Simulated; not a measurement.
## Forms of Cd2SbO2: one energy to predict

These are results of DFT PBE, scalar-relativistic, plane waves, PAW, not measurements. All cells share a 420 eV cutoff and Γ-centred k meshes spaced at most about 0.3 Å⁻¹ (about 0.25 or finer for metals, 2π included). No spin polarisation.

These are static total energies at zero pressure. Rows are sorted by volume; energies count from the lowest form computed. Coordination counts O atoms around Cd and Sb (those within 1.25 times the shortest such distance or 1.15 times the sum of covalent radii, 1.27 where that leaves under three; the shortest distance is added where it exceeds 1.18 times the sum of covalent radii; a slash parts the counts of unlike sites).

| row | form | source | atoms | coordination | V (Å³/atom) | gap on mesh (eV) | ΔE (meV/atom) |
| --- | --- | --- | --- | --- | --- | --- | --- |
| 1 | Immm | invented | 5 | Cd 4, Sb 4 | 16.8 | 0 | 164 |
| 2 | I4/mmm | invented | 5 | Cd 5, Sb 2 from 2.6 Å | 16.9 | 0 | 71 |
| 3 | Cmmm | invented | 5 | Cd 4, Sb 2 | 17.3 | 0 | 28 |
| 4 | Amm2 | invented | 5 | Cd 3, Sb 3 | 17.7 | 0 | ? |
| 5 | P4mm | invented | 5 | Cd 4/5, Sb 1 | 18.0 | 0 | 22 |
| 6 | Pm | invented | 10 | Cd 4/5, Sb 1/1 from 3.0 Å | 18.4 | 0 | 0 |

The cell of row 4:

```
Cd Sb O
1.0
     3.24439    0.00000    0.00000
     0.00000    4.03368    3.37904
     0.00000   -4.03368    3.37904
Cd Sb O
2 1 2
Direct
  0.50000 0.15314 0.78828
  0.50000 0.78828 0.15314
  0.00000 0.45676 0.45676
  0.00000 0.11840 0.11840
  0.50000 0.71813 0.71813
```

Task: Estimate the missing energy, and say where the row ranks.

Result: 165 meV/atom, which puts it level, within the accuracy, with row 1, the highest in the table. The shortest distance is 2.25 Å (Cd–O) in row 4 and 2.08 Å (Sb–O) in the lowest form (row 6). The lowest form (row 6) holds Sb–Sb chains (shortest 2.94 Å); in row 4 the shortest Sb–Sb distance is 3.24 Å, near bonding range too.

An observed structure of this formula, if there is one, may be missing.

The k mesh leaves some 4 meV/atom of noise in the energy of each metallic cell. These runs have no spin–orbit coupling, which can matter for Sb. In P4mm, Cmmm, I4/mmm, Immm, Amm2 an odd number of electrons in the primitive cell allows no gap without spin; a larger cell or a magnetic state could open one. Cells relaxed within their symmetry can be saddle points. Some types were kept out of the candidates beforehand, so the set may lack a known form.
